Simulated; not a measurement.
## Pressure against volume in Sr4Sc

The structure comes from a generated guess, relaxed at this level; another structure or a mixture of phases may lie lower.

These are results of DFT PBE, scalar-relativistic, plane waves, PAW, not measurements. Cutoff 420 eV, Γ-centred 8×8×8 mesh (5-atom cell), Gaussian smearing of 0.10 eV, collinear spin.

Space group I4/m (No. 87). a = 9.072 Å, b = 9.072 Å, c = 5.659 Å, α = 90.00°, β = 90.00°, γ = 90.00°
```csv
atom,site,symmetry,x,y,z
Sr,8h,m..,0.1044,0.2917,0.5000
Sc,2a,4/m..,0.0000,0.0000,0.0000
```

The cell was set to several volumes, with shape and atoms relaxed at each where symmetry leaves them free. Pressure is positive in compression, and energies count from the lowest row. No row has a gap on its mesh.

| row | V (Å³/atom) | P (GPa) | ΔE (meV/atom) | largest moment (μB) |
| --- | --- | --- | --- | --- |
| 1 | 40.987 | 2.31 | 35.4 | 0.51 |
| 2 | 42.384 | 1.61 | 18.8 | 0.53 |
| 3 | 43.782 | ? | ? | ? |
| 4 | 45.179 | 0.48 | 1.8 | 0.57 |
| 5 | 46.576 | 0.02 | 0.0 | 0.60 |
| 6 | 47.974 | -0.39 | 1.8 | 0.64 |
| 7 | 49.371 | -0.75 | 6.9 | 0.69 |
| 8 | 51.234 | -1.17 | 18.2 | 0.74 |

Question: Find B = −V·ΔP/ΔV from rows 4 and 6 and from rows 1 and 2, and from the two its slope B′ and its value B0 at zero pressure.

Answer: Rows 4 and 6 give −(45.179 + 47.974)/2 × (-0.39 − (0.48))/(47.974 − 45.179) = 14.5 GPa at a mean pressure of 0.04 GPa. Rows 1 and 2 give −(40.987 + 42.384)/2 × (1.61 − (2.31))/(42.384 − 40.987) = 20.9 GPa at a mean pressure of 1.96 GPa. So B′ = (20.9 − 14.5)/(1.96 − (0.04)) = 3.33 and B0 = 14.5 − 3.33 × (0.04) = 14.4 GPa. A third-order Birch–Murnaghan fit to all the energies gives B0 = 14.2 GPa and B′ = 3.5.

Question: Estimate the pressure and energy of row 3.

Answer: From row 5, V0 = 46.576 × (1 + (0.02)/14.4) = 46.641 Å³/atom. Murnaghan's form P = (B0/B′)·[(V0/V)^B′ − 1] gives (14.4/3.33) × [(46.641/43.782)^3.33 − 1] = 1.01 GPa; the computed pressure is 1.01 GPa, so the estimate is off by 0.00 GPa. The work of compression from row 4, with the mean of the two pressures, gives ΔE = 1.8 + (1.01 + 0.48)/2 × (45.179 − 43.782)/160.2 × 1000 = 8.3 meV/atom (1 eV/Å³ = 160.2 GPa); the computed value is 7.9 meV/atom. Its largest moment is 0.54 μB.

Another magnetic order may lie lower. All volumes keep the k mesh of the relaxed cell. Symmetry constrained the relaxation, so the result can be a saddle point.

Wall-clock times with 5 atoms in the input, where recorded: PBE fixed-volume relaxation (7 runs), 3 to 4.9 min each; PBE cell relaxation (2 runs), 29 s to 6.6 min each. They ran on one thread of Arm Neoverse V1. Launch command: `dft run input.yaml --threads 1 --pin off --max-ram 2560MiB --backend cpu --events-out ev --progress --plain --runs-dir out`. Each time covers all that its run computed. The hosts were shared with other jobs. The program was a development build.
